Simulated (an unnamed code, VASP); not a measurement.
BP: VASP beside the unnamed code

```
B P
1.0
     3.15648    0.00000    0.00000
     0.00000    4.46394    0.00000
     0.00000    0.00000    3.23275
B P
2 2
Direct
  0.00000 0.99886 0.00001
  0.50000 0.49886 0.50001
  0.50000 0.25114 0.00001
  0.00000 0.75114 0.50001
```

The cell was built by a generator and needn't be a form met in nature.

Alike in both runs: functional PBE; k mesh 8 × 6 × 8; occupations gaussian, width 0.02 eV; no spin polarisation.

The unnamed code relaxed the structure, and its values are those at the end. VASP's run is a single point on that final structure, the one shown.

|  | VASP | unnamed code |
| --- | --- | --- |
| version | VASP 6.6.1 | unnamed code |
| potentials or method | VASP PAW PBE potentials, release 64 (B, P) | scalar-relativistic, plane waves, PAW |
| plane-wave cutoff (eV) | 520 | 420 |
| valence electrons in the cell | 16 | 16 |

|  | VASP | unnamed code | unnamed code less VASP |
| --- | --- | --- | --- |
| gap on the k mesh at the Fermi level (eV) | 0.96 | 0.97 | +0.006 |
| least direct gap on the mesh (eV) | 0.98 | 0.98 | +0.006 |
| pressure (GPa) | 5.4 | 5.6 | +0.24 |

The unnamed code warned: «structure_snapped_to_symmetry».

A k mesh can miss the band edges. PBE gaps usually lie below the measured ones, often by a third to a half.

Run times:

- unnamed code: 12 s of wall time on 4 threads of an AMD EPYC 7R43 (Zen 3), started by `dft run input.yaml --threads 4 --pin off --max-ram 10240MiB --backend cpu --events-out ev --progress --plain --runs-dir out`.

Each time is that of a single run on a host shared with other jobs, which can slow it. The unnamed code's time covers its whole relaxation, of 5 steps. The unnamed code was a development build.
